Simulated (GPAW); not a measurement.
Crystal: Mg.

```
Mg
1.0
     0.00000    3.48350    3.48350
     3.48350    0.00000    3.48350
     3.48350    3.48350    0.00000
Mg
3
Direct
  0.00000 0.00000 0.00000
  0.25000 0.25000 0.25000
  0.75000 0.75000 0.75000
```

The cell was built by a generator and needn't be a form met in nature.

* Program: GPAW 26.7.0
* Task: relaxation of cell and atoms
* Functional: BLYP
* Potentials or basis: PAW data sets generated in the run's folder for this functional
* Cutoff: 800 eV
* Basis: pw
* k mesh: 7 × 7 × 7
* Occupations: fermi-dirac, width 0.05 eV
* Spin: no spin polarisation

At the start: pressure 0.9 GPa; volume 28.18 Å³/atom.

Problem. How do energy, volume and symmetry change on relaxing?

Solution. Over 3 steps the energy falls by 3.5 meV/atom and the volume is 29.37 Å³/atom (+4.2 %); space group Fm-3m (No. 225, to 0.05 Å).

The path:
| step | energy change (eV) | largest force (eV/Å) | pressure (GPa) | volume (Å³) |
| --- | --- | --- | --- | --- |
| 1 | 0.0000 | 0.0000 | 0.94 | 84.54 |
| 2 | -0.0011 | 0.0000 | 0.88 | 84.74 |
| 3 | -0.0106 | 0.0000 | 0.03 | 88.11 |

Final structure:
```
Mg
1.0
     0.00000    3.53180    3.53180
     3.53180    0.00000    3.53180
     3.53180    3.53180    0.00000
Mg
3
Direct
  0.00000 0.00000 0.00000
  0.25000 0.25000 0.25000
  0.75000 0.75000 0.75000
```

Caveat: the real-space grid changes only in steps as the cell moves.

The BLYP cell relaxation behind this (3 atoms in its input) took 2.2 min of wall time on one thread of Arm Neoverse V1. The host was shared, so the time is rough.
